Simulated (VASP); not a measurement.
System: Gd₂O₃, 5 atoms in the cell.

These are results of r²SCAN, plane waves, standard recommended PAW potentials, 4f in the valence (VASP 6.6.1), not measurements.

Cutoff 520 eV; orbitals from an earlier step on the same cell; potentials Gd O; PREC = Accurate; k-mesh 5×5×3 Γ-centred; Fermi–Dirac smearing of 0.05 eV; starting moments Gd1 7, Gd2 -7 μB; no spin–orbit coupling.

```
Gd O
1.0
     3.74000    0.00000    0.00000
    -1.87000    3.23894    0.00000
     0.00000    0.00000    5.88000
Gd O
2 3
Direct
  0.33333 0.66667 0.25000
  0.66667 0.33333 0.75000
  0.00000 0.00000 0.00000
  0.33333 0.66667 0.64500
  0.66667 0.33333 0.35500
```

Forces on the other atoms:

```json
{"atom": "Gd1", "Fx (eV/Å)": "0.000", "Fy (eV/Å)": "0.000", "Fz (eV/Å)": "-0.225"}
{"atom": "Gd2", "Fx (eV/Å)": "0.000", "Fy (eV/Å)": "0.000", "Fz (eV/Å)": "0.225"}
{"atom": "O3", "Fx (eV/Å)": "0.000", "Fy (eV/Å)": "0.000", "Fz (eV/Å)": "0.000"}
```

(1) What forces (eV/Å) act on O5 and O4, and what is the pressure?

Answers

(1) O5: (0.000, 0.000, -0.036); O4: (0.000, 0.000, 0.036). The pressure is -0.34 GPa.

VASP prints the stress at a fixed plane-wave basis, so it holds the Pulay stress of this cutoff.

The cell is a model and need not be the structure known for this compound. With an open f shell the self-consistent state may not be the lowest one. Potentials made with PBE were used with another functional.

The VASP run behind this (5 atoms in its input) took 3.2 min of wall time on one MPI rank (processor not recorded). Command: `vasp_std`. The host was shared with other jobs.
